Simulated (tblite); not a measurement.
Settings test, tblite on CsCl

Simulated with tblite 0.8.0. This is a test of settings. The cell was built from a prototype and was relaxed with r2SCAN in plane waves (unnamed code). Not every such cell is a known phase. All runs are without spin polarisation.

It is cubic, Fm-3m (No. 225); a = 7.005 Å in the conventional setting, 42.96 Å³ an atom. Cs has 6 Cl at 3.50 Å; Cl has 6 Cs at 3.50 Å.

The base run uses GFN1-xTB on a cluster of 64 atoms.

```python
import json
from ase import Atoms
from ase.build import make_supercell
from ase.units import Bohr, GPa, Hartree
from tblite.interface import Calculator

atoms = Atoms(['Cs', 'Cl'],
              cell=[[0.0, 3.50229, 3.50229], [3.50229, 0.0, 3.50229], [3.50229, 3.50229, 0.0]],
              scaled_positions=[[0.0, -0.0, -0.0], [0.5, 0.5, 0.5]],
              pbc=True)
cluster = make_supercell(atoms, [[-2, 2, 2], [2, -2, 2], [2, 2, -2]])
calc = Calculator('GFN1-xTB', cluster.numbers, cluster.positions / Bohr, lattice=cluster.cell[:] / Bohr, periodic=cluster.pbc)
calc.set('temperature', 0.02 / Hartree)
calc.set('max-iter', 150)
res = calc.singlepoint()
levels = res.get('orbital-energies') * Hartree
nv = round(res.get('orbital-occupations').sum() / 2)
cells = len(cluster) // len(atoms)
out = {'energy_per_cell': res.get('energy') * Hartree / cells, 'homo': levels[nv - 1], 'lumo': levels[nv],
       'stress': (-res.get('virial') * Hartree / cluster.get_volume() / GPa).tolist(), 'charges': res.get('charges')[:len(atoms)].tolist(), 'electrons': 2 * nv / cells}
json.dump(out, open('results.json', 'w'))
for key, value in out.items():
    print(key, value)
```

Command: `python run.py`. It took 4.6 s on 1 thread of Arm Neoverse N1, with other jobs on the host, peak memory 0.12 GiB.

It converged with a gap of 4.44 eV and a pressure of -4.06 GPa (positive in compression). xTB was fitted to molecules, so gaps, charges and pressures of solids can be far off.

Each further run moved one setting: accuracy (scale of the thresholds); mixer-damping (damping of the charge mixer); temperature (electronic temperature in eV); cluster (size of the cluster in conventional cells). Changes are from the base run, which isn't itself converged in every setting; energies of another Hamiltonian, functional, basis or charge aren't compared, and those at a high electronic temperature are mostly its entropy term.

```json
{"setting": "accuracy = 0.01", "how it ended": "converged", "gap change (eV)": "0.00", "energy change (meV/atom)": "0.0", "pressure change (GPa)": "0.00", "time (s)": "4.7"}
{"setting": "mixer-damping = 0.7", "how it ended": "converged", "gap change (eV)": "0.00", "energy change (meV/atom)": "0.0", "pressure change (GPa)": "0.00", "time (s)": "4.5"}
{"setting": "temperature = 0.1", "how it ended": "converged", "gap change (eV)": "0.00", "energy change (meV/atom)": "0.0", "pressure change (GPa)": "0.00", "time (s)": "4.6"}
{"setting": "mixer-damping = 1.0 (poor on purpose)", "how it ended": "converged", "gap change (eV)": "0.00", "energy change (meV/atom)": "0.0", "pressure change (GPa)": "0.00", "time (s)": "4.5"}
{"setting": "cluster = 1x1x1 (poor on purpose)", "how it ended": "converged", "gap change (eV)": "-0.21", "energy change (meV/atom)": "135.1", "pressure change (GPa)": "1.05", "time (s)": "1.3"}
```

accuracy = 0.01 changes nothing that matters here. mixer-damping = 0.7 changes nothing that matters here. temperature = 0.1 changes nothing that matters here. mixer-damping = 1.0 changes nothing that matters here.

The runs are scalar-relativistic, without spin-orbit coupling.
